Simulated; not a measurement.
The calculation used DFT PBE, scalar-relativistic, plane waves, PAW. Settings: cutoff 420 eV, Γ-centred meshes spaced at most about 0.3 Å⁻¹, and about 0.25 Å⁻¹ or finer for metals (2π included), Gaussian smearing. No spin polarisation in the final relaxations.

These are static total energies at zero pressure.

Compare these two cells of SnSbS2, each relaxed at this level.

A.

Space group P4/mmm (No. 123). a = 4.113 Å, b = 4.113 Å, c = 5.829 Å, α = 90.00°, β = 90.00°, γ = 90.00°
| atom | site | symmetry | x | y | z |
| --- | --- | --- | --- | --- | --- |
| Sn | 1b | 4/mmm | 0.0000 | 0.0000 | 0.5000 |
| Sb | 1c | 4/mmm | 0.5000 | 0.5000 | 0.0000 |
| S | 1a | 4/mmm | 0.0000 | 0.0000 | 0.0000 |
| S | 1d | 4/mmm | 0.5000 | 0.5000 | 0.5000 |

B.

Space group R-3m:H (No. 166). a = 3.810 Å, b = 3.810 Å, c = 22.831 Å, α = 90.00°, β = 90.00°, γ = 120.00°
| atom | site | symmetry | x | y | z |
| --- | --- | --- | --- | --- | --- |
| Sn | 3a | -3m | 0.0000 | 0.0000 | 0.0000 |
| Sb | 3b | -3m | 0.6667 | 0.3333 | 0.8333 |
| S | 6c | 3m | 0.0000 | 0.0000 | 0.7540 |

**Question.** Which would you expect to be lower, and how large is the difference?

**Answer.** They are level within the accuracy (4 meV/atom apart, with A the lower in these runs). A has Sn and Sb ordered on rock salt sites, space group P4/mmm (No. 123), 24.7 Å³/atom and no gap on its mesh; B has Sn and Sb ordered on rock salt sites, space group R-3m (No. 166), 23.9 Å³/atom and no gap. Counting S or Sb atoms around Sn (for each partner element, those within 1.25 times its shortest distance or 1.15 times the sum of covalent radii, where it is the nearest in units of that sum or under 1.3; the shortest distance is added where it exceeds 1.18 times the sum of covalent radii), A has Sn 6 from 2.9 Å and B has Sn 6 from 3.0 Å. Both come from invented guesses.

For metals, differences of a few meV/atom aren't resolved. These runs have no spin–orbit coupling, which can matter for Sb. In P4/mmm, R-3m an odd number of electrons in the primitive cell allows no gap without spin; a larger cell or a magnetic state could open one. Cells relaxed within their symmetry can be saddle points.

Of two of the runs behind this (PBE cell relaxation; inputs of 4 atoms), the shorter took 91 s of wall time and the longer 3.1 min, on one thread of Arm Neoverse V2. Launch command: `dft run input.yaml --threads 1 --pin off --max-ram 2560MiB --backend cpu --events-out ev --progress --plain --runs-dir out`. The hosts were shared, so the times are rough. The program was a development build.
